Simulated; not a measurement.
Formation energy of ThIr₂ in the MgCu2-type structure

Method: PBE, scalar-relativistic; no spin polarisation; PAW, 420 eV, Γ-centred 8×8×8 mesh, 0.05 eV Gaussian smearing; PAW files: the program's generated set soft_2.

The start was a prototype's sites filled with these elements; the Crystallography Open Database holds the compound in this structure.

The structure is cubic, space group Fd-3m (No. 227). The conventional cell has a = 7.708 Å, b = 7.708 Å, c = 7.708 Å, α = 90.00°, β = 90.00°, γ = 90.00°. Th (site symmetry -43m) is surrounded by 12 Ir at 3.20 Å and 4 Th at 3.34 Å. Ir (site symmetry -3m) has 6 Ir at 2.73 Å as nearest neighbours. (Shells end 15 % past the nearest neighbour.)

The elements were computed in their standard states with the same datasets, cutoff and functional (metals past bismuth relaxed, though not below 94.5 % of their measured volumes, the rest of the way estimated from pressure and bulk modulus). Absolute energies hang on the potentials; compare differences alone.

Energy of the relaxed cell (6 atoms, smearing extrapolated to zero): -74213.413 eV. Elements, in eV/atom: Th -13233.677, Ir -11935.311.

Problem. What is the formation energy?

Solution. [-74213.413 − (2 × -13233.677 + 4 × -11935.311)] / 6 = -0.80 eV/atom, or -77 kJ per mole of atoms.

The value is for 0 K, without zero-point energy. A negative value shows stability against the elements alone, not against other compounds or structures.

Spin–orbit coupling, which matters for such heavy elements, is left out.

Run times: 8 of the runs behind this (PBE single point; inputs of 6 atoms) took 3.2 to 28 s of wall time each (median 3.7 s), on 4 threads of Arm Neoverse V1. Launch command: `dft run input.yaml --threads 4 --pin off --max-ram 8192MiB --backend cpu --events-out ev --progress --plain --runs-dir out`. The hosts were shared, so the times are rough. The program was a development build.
